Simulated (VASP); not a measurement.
System: Mn₃AlN, 5 atoms in the cell.

Computed with PBE+U, plane waves, standard recommended PAW potentials in VASP.

Cutoff 520 eV; potentials Mn_pv Al N; PREC = Accurate; k-mesh 2×2×2 Γ-centred; Fermi–Dirac smearing of 0.15 eV; starting moments Mn1 2, Mn2 1.5, Mn3 1 μB; U(eff) = 4 eV on Mn d (Dudarev, sphere projectors).

```xyz
5
Lattice="4.3080 -0.0545 0.0840 -0.0545 4.2446 0.0471 0.0840 0.0471 4.3347" Properties=species:S:1:pos:R:3:forces:R:3 pbc="T T T" pressure_GPa=-2.21
Mn    6.4253    1.3632    4.1122   -0.1724   -0.1927   -0.0927
Mn    4.2009    3.4768    4.0205    0.0815   -1.0179    0.1012
Mn    4.2765    1.3675    6.1890    0.0033   -0.0299    0.0478
Al    6.3412    3.4140    6.2703    0.2585   -0.0098   -0.0639
N     4.2731    1.2263    4.0257   -0.1709    1.2503    0.0076
```

Forces are in eV/Å.

* Largest force: 1.262 eV/Å on N5
* Free energy TOTEN: -32.8873 eV
* Energy (σ→0): -32.8177 eV
* Smearing term TS: 27.9 meV/atom
* Net moment: 12.54 μB
* Valence electrons: 47
* Irreducible k-points: 8

VASP prints the stress at a fixed plane-wave basis, so it holds the Pulay stress of this cutoff.

The k-mesh is coarse, so these values belong to this mesh and can lie far from the converged ones. The cell is a model and need not be the structure known for this compound. With open shells the self-consistent state may not be the lowest one.

Cost: the VASP run behind this (5 atoms in its input) took 51 s (wall time) on one MPI rank (processor not recorded). Launch command: `vasp_std`. The host was shared with other jobs, which can slow a run.
